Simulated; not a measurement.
**Density of states of TlBr**

```cif
data_structure
_symmetry_space_group_name_H-M 'P6_3/mmc'
_symmetry_Int_Tables_number 194
_cell_length_a 5.7101
_cell_length_b 5.7101
_cell_length_c 6.7381
_cell_angle_alpha 90.000
_cell_angle_beta 90.000
_cell_angle_gamma 120.000
_cell_volume 190.26
loop_
_atom_site_label
_atom_site_type_symbol
_atom_site_symmetry_multiplicity
_atom_site_Wyckoff_symbol
_atom_site_fract_x
_atom_site_fract_y
_atom_site_fract_z
_atom_site_occupancy
Tl1 Tl 2 d 0.33333 0.66667 0.75000 1
Br1 Br 2 c 0.33333 0.66667 0.25000 1
```

The runs use the primitive cell with vectors (5.710, 0.000, 0.000), (-2.855, 4.945, 0.000), (0.000, 0.000, 6.738) Å, to which the k mesh refers.

The structure comes from a relaxation in the same program, started in the wurtzite type, and has space group P6_3/mmc. Whether it is a known phase or the ground state wasn't checked. The relaxation left the symmetry of that type.

Spin–orbit coupling is left out, though it moves levels of the heavy atoms by tenths of an eV or more.

Theory: DFT, PBE, all-electron LAPW, scalar-relativistic.

Numerical set-up: a Γ-centred 8×8×5 k mesh, Fermi–Dirac smearing of 0.05 eV, basis error target 1 meV/atom, no spin polarisation.

States per eV and cell, averaged over 0.4 eV, from -9.9 to 6.7 eV, with energies (bin centres) from the valence-band top; empty bins are left out. The partial columns, the largest 3 alone, are projections on Löwdin-orthogonalised atomic shells (those that the program's projection atoms carry: the occupied ones and, for some elements, an empty d or f shell; other empty shells have no column), summed over atoms of an element. Weights on diffuse s and p shells depend on that basis and aren't pure angular character.

| E (eV) | total | Tl 5d | Br 4p | Tl 6p |
| --- | --- | --- | --- | --- |
| -9.8 | 50.00 | 49.81 | 0.09 | 0.01 |
| -4.6 | 4.75 | 0.00 | 1.11 | 0.07 |
| -4.2 | 4.90 | 0.00 | 0.85 | 0.13 |
| -3.8 | 0.34 | 0.00 | 0.03 | 0.01 |
| -2.2 | 1.94 | 0.00 | 1.46 | 0.45 |
| -1.8 | 7.82 | 0.02 | 6.45 | 1.29 |
| -1.4 | 9.78 | 0.04 | 8.93 | 0.71 |
| -1.0 | 2.88 | 0.01 | 2.37 | 0.16 |
| -0.6 | 5.07 | 0.01 | 3.77 | 0.25 |
| -0.2 | 2.51 | 0.00 | 1.81 | 0.10 |
| 3.0 | 0.61 | 0.00 | 0.03 | 0.51 |
| 3.4 | 4.42 | 0.00 | 0.26 | 3.67 |
| 3.8 | 3.53 | 0.00 | 0.23 | 2.95 |
| 4.2 | 2.12 | 0.00 | 0.15 | 1.83 |
| 4.6 | 6.47 | 0.00 | 0.57 | 5.61 |
| 5.0 | 8.71 | 0.00 | 1.15 | 7.21 |
| 5.4 | 3.81 | 0.00 | 0.50 | 3.11 |
| 5.8 | 0.31 | 0.00 | 0.02 | 0.26 |
| 6.2 | 0.03 | 0.00 | 0.00 | 0.02 |
| 6.6 | 0.29 | 0.00 | 0.00 | 0.02 |

Task: Which of the resolved shells contributes most in the top eV of the valence band?

Result: Br 4p, with 74 % of all states there; Tl 6s follows with 20 %.

Task: Where is the centre of the filled Tl 5d states between -12 eV and the top of the filled states?

Result: -9.86 eV from the valence-band top.

Run time: the run behind this (4 atoms in its input) took 2.6 min of wall time on one thread (processor not recorded). Launch command: `dft run input.yaml --threads 1 --pin off --max-ram 3072MiB --backend cpu --events-out ev --progress --plain --runs-dir out`. The program was a development build.
